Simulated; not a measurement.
La₂InGe₂: reading a single point

```xyz
10
Lattice="7.7064 0.0000 0.0000 0.0000 7.7064 0.0000 0.0000 0.0000 4.4641" Properties=species:S:1:pos:R:3 pbc="T T T"
In    0.0000    0.0000    0.0000
In    3.8532    3.8532    0.0000
La    1.3845    5.2376    2.2320
La    2.4687    1.3845    2.2320
La    6.3219    2.4687    2.2320
La    5.2376    6.3219    2.2320
Ge    2.9432    6.7964    0.0000
Ge    0.9100    2.9432    0.0000
Ge    4.7632    0.9100    0.0000
Ge    6.7964    4.7632    0.0000
```

Method: PBE, no spin polarisation; PAW, plane waves to 420 eV, 5×5×8 Γ-centred mesh, gaussian occupations (width 0.0919 eV), atoms fixed.

- Electronic structure: It is a metal, with about 5.6 states/eV a cell as the mean within 0.25 eV of the Fermi level, mostly La d (48 %) and Ge p (20 %).
- Charges: Bader charges in e: La +1.27, In -0.36, Ge -1.09. In the mean La gives up most and Ge takes most.
- Forces: The largest is on Ge7 (and as large on other atoms): 0.07 eV/Å, components (0.05, 0.05, 0.00). It makes 0° with the line to a nearest neighbour, Ge9 at 2.57 Å, pointing towards it.
- Contacts: Ge–Ge at 2.57 Å: least valence density 0.37 e/Å³ and ELF 0.57 there. In–Ge at 3.08 Å: least valence density 0.19 e/Å³ and ELF 0.38 there. La–Ge at 3.14 Å: least valence density 0.19 e/Å³ and ELF 0.22 there. These are pseudo-fields; inside the PAW spheres they differ from the all-electron ones.
- Formation energy: -0.77 eV an atom against the elements' usual phases (free molecules for gases, crystals otherwise, with no correction for O₂ or N₂), so it is bound against them; other compounds may still compete. Relaxing would lower it.

Origin: a known structure type with other elements, at an estimated volume, so it need not be a known compound. Caveats: f levels without a U or exact exchange are poorly placed.

Timing: the run behind this (10 atoms in its input) took 2.6 min of wall time on one thread (processor not recorded). The program was a development build.
